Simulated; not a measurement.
InP in the 4H polytype structure at its r2SCAN geometry, run in a PAW code at 2 levels of theory. The cell comes from a prototype generator: it can be a known phase or a hypothetical one. No magnetic order is allowed.

The PBE+SOC input:
```yaml
crystal:
  lattice:
    - [4.1739901816, 0.0, 0.0]
    - [-2.0869950908, 3.6147815325, 0.0]
    - [0.0, 0.0, 13.6639220078]
  atoms:
    - { symbol: In, position: [0.0, 0.0, 0.0001055379] }
    - { symbol: In, position: [0.3333333333, 0.6666666667, 0.2500051218] }
    - { symbol: In, position: [0.0, 0.0, 0.5001055379] }
    - { symbol: In, position: [0.6666666667, 0.3333333333, 0.7500051218] }
    - { symbol: P, position: [0.0, 0.0, 0.1871873709] }
    - { symbol: P, position: [0.3333333333, 0.6666666667, 0.4377019693] }
    - { symbol: P, position: [0.0, 0.0, 0.6871873709] }
    - { symbol: P, position: [0.6666666667, 0.3333333333, 0.9377019693] }
kpoints:
  mp_grid: { grid: [12, 12, 2] }
  band_path:
    path:
      - [0.0, 0.0, 0.0]
      - [0.5, 0.0, 0.0]
      - [0.3333333333, 0.3333333333, 0.0]
      - [0.0, 0.0, 0.5]
      - [0.5, 0.0, 0.5]
      - [0.3333333333, 0.3333333333, 0.5]
    npoints: 1
hamiltonian:
  xc: pbe
scf:
  occupations: { method: fermi_dirac, width: 0.02 }
  n_extra_bands: 12
magnetization:
  noncollinear: true
  spin_orbit: true
output:
  forces: true
  stress: true
  eigenvalues: true
  write_density: true
  write_potential: true
  elf: true
  volumetric_format: npy
```

Main results, then, where recorded, the levels near the gap in eV from the Fermi energy (columns number the bands from 0), one row a point of the path (Γ, M, K, A, L, H):
```
Crystal: 8 atoms, lattice volume = 206.162 Å³
Symmetry: 12 space group operations + 12 with time reversal
Magnetic group: BNS 186.204 (UNI 1434)
```
```
Basis set: ecut = 420 eV, 3951 PW (Γ)
k-points: 38 of 288
SCF 1 converged in 9 iterations: F = -25423.688923 eV  dr2 = 2.87e-8
Free energy (F): -25423.688923 eV
Fermi energy:    7.045297 eV
--- Forces (eV/Å), atoms counted from 1 ---
  atom   1  In      0.00000      0.00000    -0.00113
  atom   2  In      0.00000      0.00000    -0.00303
  atom   3  In      0.00000      0.00000    -0.00113
  atom   4  In      0.00000      0.00000    -0.00303
  atom   5  P       0.00000      0.00000      0.00087
  atom   6  P       0.00000      0.00000      0.00328
  atom   7  P       0.00000      0.00000      0.00087
  atom   8  P       0.00000      0.00000      0.00328
--- Stress (GPa, compression-positive) ---
        1.551589       0.000000       0.000000
        0.000000       1.551589       0.000000
        0.000000       0.000000       1.593471
  P = ⅓ Tr σ = 1.5655 GPa (15.655 kbar)
```
```tsv
band_66	band_67	band_68	band_69	band_70	band_71	band_72	band_73	band_74	band_75	band_76	band_77
-0.421	-0.421	-0.324	-0.324	-0.298	-0.298	0.292	0.292	0.992	0.992	1.288	1.288
-1.974	-1.974	-1.558	-1.558	-1.279	-1.279	1.190	1.190	1.322	1.322	1.643	1.643
-2.231	-2.215	-2.215	-2.162	-1.726	-1.726	2.237	2.237	2.815	2.815	2.835	2.857
-0.545	-0.545	-0.469	-0.469	-0.469	-0.469	1.101	1.101	1.101	1.101	1.337	1.337
-2.048	-2.048	-1.528	-1.528	-1.528	-1.528	1.598	1.598	1.598	1.598	1.983	1.983
-2.285	-2.285	-2.047	-2.047	-2.034	-2.034	2.256	2.256	2.279	2.279	3.076	3.076
```

PBE+SOC gives a direct gap of 0.59 eV at Γ.

PBE0. Against the first input these blocks differ (the band path and keys that only write files left aside):
```yaml
kpoints:
  mp_grid: { grid: [6, 6, 2] }
hamiltonian:
  xc: pbe0
scf:
  occupations: { method: fixed }
  n_extra_bands: 6
```
(magnetization left out)

```
Basis set: ecut = 420 eV, 3951 PW (Γ)
k-points: 14 of 72
SCF 1 stopped early in 4 iterations: F = -25415.957729 eV  dr2 = 3.19e-5
Exchange kernel: α = 0.2500, full range, Wigner–Seitz truncation, v(0) = 20746.2364 eV·Å³, q-mesh 6×6×2
SCF 2 stopped early in 6 iterations: F = -25431.932558 eV  dr2 = 1.10e-5
hybrid outer 1: dexx = +4.320e-2 eV, tail = 5.80e-5 eV
SCF 3 converged in 6 iterations: F = -25431.932125 eV  dr2 = 1.38e-9
hybrid outer 2: dexx = +3.390e-6 eV, tail = 2.35e-8 eV, Δε = 1.86e-3 eV, ΔF = 1.18e-3 eV/Å
Free energy (F): -25431.932125 eV
Fermi energy:    5.977127 eV
--- Forces (eV/Å), atoms counted from 1 ---
  atom   1  In      0.00000      0.00000    -0.00945
  atom   2  In      0.00000      0.00000      0.00064
  atom   3  In      0.00000      0.00000    -0.00945
  atom   4  In      0.00000      0.00000      0.00064
  atom   5  P       0.00000      0.00000      0.00960
  atom   6  P       0.00000      0.00000    -0.00077
  atom   7  P       0.00000      0.00000      0.00960
  atom   8  P       0.00000      0.00000    -0.00077
--- Stress (GPa, compression-positive) ---
       -0.428308       0.000000       0.000000
        0.000000      -0.428308       0.000000
        0.000000       0.000000      -0.475936
  P = ⅓ Tr σ = -0.4442 GPa (-4.442 kbar)
```
```tsv
band_33	band_34	band_35	band_36	band_37	band_38
-0.046	0.000	0.000	1.986	2.693	3.017
-1.867	-1.355	-1.074	2.857	2.958	3.304
-2.090	-2.090	-1.557	4.001	4.609	4.609
-0.198	-0.198	-0.198	2.809	2.809	3.038
-1.885	-1.345	-1.345	3.269	3.269	3.693
-2.176	-1.914	-1.914	3.944	3.944	4.956
```

The PBE0 gap is direct at Γ: 1.99 eV. The mean stress, -0.4 GPa, is small, and the program warns that its thresholds are loose for a hybrid's stress.

Small level splittings and stresses of the hybrids carry the error of their coarser meshes.

Totals of different functionals, or with and without spin-orbit coupling, can't be compared.

Only the levels marked +SOC include spin-orbit coupling.

The meshes of the hybrids are coarse, so their gaps aren't converged to the digits shown.

Run times: 5 timed runs behind this (inputs of 8 atoms) took 15 s to 1.8 min of wall time each (median 25 s), on 2 threads of AMD EPYC 7R13 (Zen 3), plus one NVIDIA H100 GPU for 2 of the runs. Of these: PBE relaxation, 15 s on 2 threads; PBE band structure, 23 s on 2 threads; r2SCAN relaxation, 29 s on 2 threads; PBE0 single point, 1.8 min on one NVIDIA H100 GPU, with 2 threads. This isn't a like-for-like benchmark. The hosts were shared with other jobs. The program was a development build.
